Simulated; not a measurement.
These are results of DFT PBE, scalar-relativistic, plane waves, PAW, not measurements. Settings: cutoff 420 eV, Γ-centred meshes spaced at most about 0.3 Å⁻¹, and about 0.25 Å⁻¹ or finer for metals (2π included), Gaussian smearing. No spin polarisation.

Temperature and zero-point effects are left out.

Two relaxed structures of La4TaRh:

A.

Space group P6/mmm (No. 191). a = 5.399 Å, b = 5.399 Å, c = 6.026 Å, α = 90.00°, β = 90.00°, γ = 120.00°
```csv
atom,site,symmetry,x,y,z
La,4h,3m.,0.6667,0.3333,0.2551
Ta,1b,6/mmm,0.0000,0.0000,0.5000
Rh,1a,6/mmm,0.0000,0.0000,0.0000
```

B.

Space group Cmmm (No. 65). a = 7.316 Å, b = 8.532 Å, c = 5.869 Å, α = 90.00°, β = 90.00°, γ = 90.00°
```tsv
atom	site	symmetry	x	y	z
La	4i	m2m	0.5000	0.1756	0.0000
La	4f	..2/m	0.2500	0.7500	0.5000
Ta	2a	mmm	0.0000	0.0000	0.0000
Rh	2c	mmm	0.5000	0.0000	0.5000
```

Task: Which is lower in energy, and by how much?

Result: A is lower, by 37 meV/atom. A has space group P6/mmm (No. 191), 25.4 Å³/atom and no gap on its mesh; B has space group Cmmm (No. 65), 30.5 Å³/atom and no gap. Counting all near atoms (those within 1.25 times the shortest distance at each site; a plus sign parts nearer from farther groups; a slash parts the counts of unlike sites), A has La 5+6, Ta 2+12, Rh 2+12 and B has La 2/4, Ta 2, Rh 4+4. The denser one is the lower, and pressure would at first widen the difference. Even the lower one lies +0.30 eV/atom against the reference forms of the elements (uncorrected), so neither is stable at this level. Both come from invented guesses.

These runs have no spin–orbit coupling, which can matter for Ta. Cells relaxed within their symmetry can be saddle points.
